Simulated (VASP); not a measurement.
Ge48H18O: single point with PBE+D3(BJ)

Ge48H18O, a slab with vacuum:

```
Ge H O
1.0
     8.00162    8.00162    0.00000
    -8.00162    8.00162    0.00000
     0.00000    0.00000   23.74190
Ge H O
48 18 1
Cartesian
  3.2089 8.0016 10.0819
  0.7919 12.0024 10.0819
  -7.2097 8.0016 10.4119
  0.7919 4.0008 10.0819
  3.2089 12.0024 10.7419
  -4.7927 8.0016 10.4119
  3.2089 4.0008 10.7419
  0.7919 8.0016 10.7419
  4.0008 10.0020 9.0974
  0.0000 14.0028 9.0974
  0.0000 2.0004 9.0974
  0.0000 6.0012 9.0974
  -4.0008 6.0012 9.0974
  -4.0008 10.0020 9.0974
  4.0008 6.0012 9.0974
  0.0000 10.0020 9.0974
  -2.0004 2.0004 7.6829
  -6.0012 6.0012 7.6829
  2.0004 2.0004 7.6829
  2.0004 6.0012 7.6829
  -2.0004 6.0012 7.6829
  -2.0004 10.0020 7.6829
  6.0012 6.0012 7.6829
  2.0004 10.0020 7.6829
  6.0012 8.0016 6.2684
  2.0004 12.0024 6.2684
  -6.0012 8.0016 6.2684
  2.0004 4.0008 6.2684
  -2.0004 4.0008 6.2684
  -2.0004 8.0016 6.2684
  -2.0004 12.0024 6.2684
  2.0004 8.0016 6.2684
  4.0008 8.0016 4.8539
  0.0000 12.0024 4.8539
  0.0000 0.0000 4.8539
  0.0000 4.0008 4.8539
  -4.0008 4.0008 4.8539
  -4.0008 8.0016 4.8539
  4.0008 4.0008 4.8539
  0.0000 8.0016 4.8539
  4.0008 10.0020 3.4394
  0.0000 14.0028 3.4394
  0.0000 2.0004 3.4394
  0.0000 6.0012 3.4394
  -4.0008 6.0012 3.4394
  -4.0008 10.0020 3.4394
  4.0008 6.0012 3.4394
  0.0000 10.0020 3.4394
  5.2174 10.0020 2.5000
  2.7842 10.0020 2.5000
  1.2166 14.0028 2.5000
  -1.2166 14.0028 2.5000
  1.2166 2.0004 2.5000
  -1.2166 2.0004 2.5000
  1.2166 6.0012 2.5000
  -1.2166 6.0012 2.5000
  -2.7842 6.0012 2.5000
  -5.2174 6.0012 2.5000
  -2.7842 10.0020 2.5000
  -5.2174 10.0020 2.5000
  5.2174 6.0012 2.5000
  2.7842 6.0012 2.5000
  1.2166 10.0020 2.5000
  -1.2166 10.0020 2.5000
  -4.8903 8.1597 12.7361
  -7.7366 8.0016 11.8270
  -4.1437 8.0016 12.1550
```

The cell was built by a generator and needn't be a form met in nature.

* Program: VASP 6.6.1
* Task: single point
* Functional: PBE
* Dispersion: D3(BJ)
* Potentials or basis: VASP PAW PBE potentials, release 64 (Ge_d, H, O)
* Cutoff: 400 eV
* k mesh: 1 × 1 × 1
* Occupations: gaussian, width 0.05 eV
* Spin: no spin polarisation
* Further INCAR settings: LREAL = Auto; ALGO = Normal; EDIFF = 1e-06; ISYM = 0

| Quantity | Value |
| --- | --- |
| Largest force | 1.503 eV/Å |
| Band gap on the k mesh | 0.04 eV, direct |
| Dispersion energy per atom | -0.175 eV |

Forces in eV/Å, atoms in the order of the input:
```
Ge  -0.110  0.004 -0.481
Ge   0.224 -0.125 -0.330
Ge  -1.027  0.008 -1.024
Ge   0.232  0.127 -0.327
Ge   1.007 -0.003  0.156
Ge   1.502 -0.010 -0.047
Ge   0.997  0.003  0.147
Ge  -1.140  0.000 -0.020
Ge  -0.046  1.078  0.417
Ge  -0.042  0.740  0.332
Ge  -0.043 -0.747  0.333
Ge   0.079  0.922  0.564
Ge  -0.790 -0.451  0.682
Ge  -0.792  0.456  0.651
Ge  -0.050 -1.078  0.418
Ge   0.076 -0.920  0.563
Ge  -0.105 -0.134  0.273
Ge   0.397 -0.071 -0.487
Ge   0.403  0.077 -0.490
Ge   0.070  0.031 -0.505
Ge  -0.018  0.094  0.304
Ge  -0.025 -0.085  0.304
Ge  -0.103  0.134  0.271
Ge   0.070 -0.038 -0.504
Ge   0.052  0.001 -0.074
Ge   0.113  0.057 -0.097
Ge  -0.269  0.001 -0.195
Ge   0.109 -0.060 -0.099
Ge  -0.003  0.022 -0.007
Ge   0.025  0.001 -0.077
Ge   0.001 -0.025 -0.008
Ge  -0.240  0.002 -0.116
Ge  -0.058 -0.001 -0.203
Ge   0.113 -0.058 -0.199
Ge   0.127 -0.001 -0.145
Ge   0.116  0.063 -0.199
Ge  -0.124  0.003 -0.164
Ge  -0.073 -0.001 -0.208
Ge  -0.124 -0.002 -0.164
Ge   0.095 -0.001 -0.156
Ge   0.056 -0.006  0.022
Ge  -0.099  0.036  0.010
Ge  -0.100 -0.035  0.011
Ge  -0.093  0.004  0.016
Ge   0.082  0.021  0.018
Ge   0.082 -0.020  0.019
Ge   0.056  0.007  0.022
Ge  -0.090 -0.004  0.018
H   -0.063 -0.005  0.042
H    0.061 -0.006  0.052
H   -0.059 -0.026  0.046
H    0.070 -0.032  0.013
H   -0.059  0.027  0.047
H    0.070  0.031  0.013
H   -0.061 -0.013  0.045
H    0.079 -0.022  0.023
H   -0.074  0.012  0.032
H    0.061 -0.004  0.051
H   -0.075 -0.013  0.032
H    0.061  0.004  0.051
H   -0.063  0.005  0.041
H    0.060  0.006  0.052
H   -0.062  0.013  0.046
H    0.079  0.023  0.024
H   -0.571  0.136  0.620
H   -0.246  0.001  0.688
O    0.270 -0.149 -1.144
```

Levels at points of the mesh, in eV from the valence-band top:
```
           k point  band 346  band 347  band 348  band 349  band 350  band 351
(0.00, 0.00, 0.00)     -0.31     -0.13      0.00      0.04      0.45      0.73
```

It took 13 min on 8 MPI ranks on AMD EPYC 7R43 64-Core Processor (Zen 3), on a shared host, peak memory 0.38 GiB a rank.

 PBE gaps usually lie below the measured ones, often by a third to a half.
